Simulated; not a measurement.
Level of theory: DFT PBE, scalar-relativistic, plane waves, PAW, and for the lanthanide a 4f-in-core norm-conserving potential. Cutoff 660 eV, Γ-centred meshes of about 0.25 Å⁻¹ or finer for metals and 0.3 Å⁻¹ for insulators (2π included), Gaussian smearing. No spin polarisation.

Relaxed structures of NdBi₂S₃, with energies over the first row. Coordination counts S atoms around Bi and Nd (those within 1.25 times the shortest such distance or 1.15 times the sum of covalent radii, 1.27 where that leaves under three; a plus sign parts nearer from farther groups; the shortest distance is added where it exceeds 1.18 times the sum of covalent radii).

```json
{"#": "1", "form": "I4mm", "sites": "Nd 2a; Bi 4b; S 4b, 2a", "V (Å³/atom)": "30.4", "coordination": "Nd 5, Bi 1+2+1", "ΔE (meV/atom)": "0"}
{"#": "2", "form": "P4/mmm", "sites": "Nd 1a; Bi 2g; S 2h, 1d", "V (Å³/atom)": "23.7", "coordination": "Nd 8, Bi 4+4 from 3.0 Å", "ΔE (meV/atom)": "135"}
```

A further structure, relaxed alike:

```yaml
crystal:
  lattice:
    - [4.51563, 0.00000, 0.00000]
    - [-2.25781, 3.91065, 0.00000]
    - [0.00000, 0.00000, 9.18194]
  atoms:
    - { symbol: Nd, position: [0.00000, 0.00000, 0.00000] }
    - { symbol: Bi, position: [0.33333, 0.66667, 0.37460] }
    - { symbol: Bi, position: [0.66667, 0.33333, 0.62540] }
    - { symbol: S, position: [0.33333, 0.66667, 0.85254] }
    - { symbol: S, position: [0.66667, 0.33333, 0.14746] }
    - { symbol: S, position: [0.00000, 0.00000, 0.50000] }
```

Task: Place it among the others.

Result: It falls between rows 1 and 2, 99 meV/atom above row 1, with space group P-3m1 (No. 164) and 27.0 Å³/atom. Counting S atoms around Bi and Nd, this cell has Nd 6, Bi 3+3 and row 1 has Nd 5, Bi 1+2+1. Around Nd lie 6 S at 2.94 Å; around Bi lie 3 S at 2.85 Å, 3 S at 3.34 Å and 3 Bi at 3.48 Å; S on a site of symmetry 3m is surrounded by 3 Nd at 2.94 Å and 3 Bi at 3.34 Å; S on a site of symmetry -3m has 6 Bi at 2.85 Å.

These runs have no spin–orbit coupling, which can matter for Bi. In I4mm, P-3m1, P4/mmm an odd number of valence electrons (the lanthanide is held trivalent, its 4f shell in the core) allows no gap without spin; another valence of the lanthanide, a larger cell or a magnetic state could open one. Cells relaxed within their symmetry can be saddle points.

The lanthanide is trivalent by construction, without f bands, f moments or other valences.

Wall-clock times, where recorded: PBE cell relaxation (3 runs, 6 atoms), 34 to 84 s each on one thread of AMD EPYC 9R45 (Zen 5); PBE phonon run, 5.2 min on 3 threads of Intel Xeon 6975P-C (Granite Rapids). Launch command of the longest: `dft run input.yaml --threads 3 --pin off --max-ram 8448MiB --backend cpu --events-out ev --progress --plain --runs-dir out`. Each time covers all that its run computed. The hosts were shared, so the times are rough. The program was a development build.
